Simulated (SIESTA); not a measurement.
Na2B:

```xyz
3
Lattice="4.0781 0.0000 0.0000 0.0000 4.0781 0.0000 0.0000 0.0000 2.6865" Properties=species:S:1:pos:R:3 pbc="T T T"
Na    0.0000    2.0391    1.3432
Na    2.0391    0.0000    1.3432
B     0.0000    0.0000    0.0000
```

The cell was built by a generator and needn't be a form met in nature.

| Quantity | Value |
| --- | --- |
| Program | SIESTA 5.4.2 |
| Task | relaxation of cell and atoms |
| Functional | optB88-vdW |
| Potentials or basis | PseudoDojo 0.4 standard (PBE files) |
| Basis | DZP (energy shift 0.002 Ry; radii capped at 9.5 bohr) |
| Grid cutoff | 800 Ry |
| Energy shift | 0.002 Ry |
| k mesh | 5 × 5 × 8 |
| Occupations | fermi-dirac, width 0.05 eV |
| Spin | no spin polarisation |

At the start: pressure 20.5 GPa; volume 14.89 Å³/atom.

**Question.** How do energy, volume and symmetry change on relaxing?

**Answer.** Over 11 steps the energy falls by 348.2 meV/atom and the volume is 22.53 Å³/atom (+51.3 %); space group P4/mmm (No. 123, to 0.05 Å).

The path:
```csv
step,energy change (eV),largest force (eV/Å),pressure (GPa),volume (Å³)
1,0.0000,0.0000,20.52,44.68
2,-0.1489,0.0000,18.10,45.91
3,-0.8454,0.0000,6.30,55.67
4,-1.0305,0.0000,1.32,64.07
5,-1.0435,0.0000,0.13,67.02
6,-1.0442,0.0000,0.01,67.41
7,-1.0443,0.0000,-0.02,67.48
8,-1.0443,0.0000,-0.05,67.61
9,-1.0444,0.0000,-0.09,67.72
10,-1.0445,0.0000,-0.10,67.74
11,-1.0446,0.0000,-0.06,67.60
```

Final structure:
```cif
data_structure
_symmetry_space_group_name_H-M 'P 1'
_symmetry_Int_Tables_number 1
_cell_length_a 4.7247
_cell_length_b 4.7247
_cell_length_c 3.0282
_cell_angle_alpha 90.000
_cell_angle_beta 90.000
_cell_angle_gamma 90.000
_cell_volume 67.60
loop_
_atom_site_label
_atom_site_type_symbol
_atom_site_fract_x
_atom_site_fract_y
_atom_site_fract_z
_atom_site_occupancy
Na1 Na 0.00000 0.50000 0.50000 1
Na2 Na 0.50000 0.00000 0.50000 1
B1 B 0.00000 0.00000 0.00000 1
```

Caveat: semicore shells carry a single zeta, which can move pressures by several GPa and volumes by a few percent; the volume moved by over 15 %; the potentials were made for another functional, which shifts forces and pressure; the basis of atomic orbitals isn't converged, which shifts pressures, moduli and gaps.

The optB88-vdW cell relaxation behind this (3 atoms in its input) needed 17 min of wall time on one thread of AMD EPYC 7B13 (Zen 3). The host was shared with other jobs, which can slow a run.
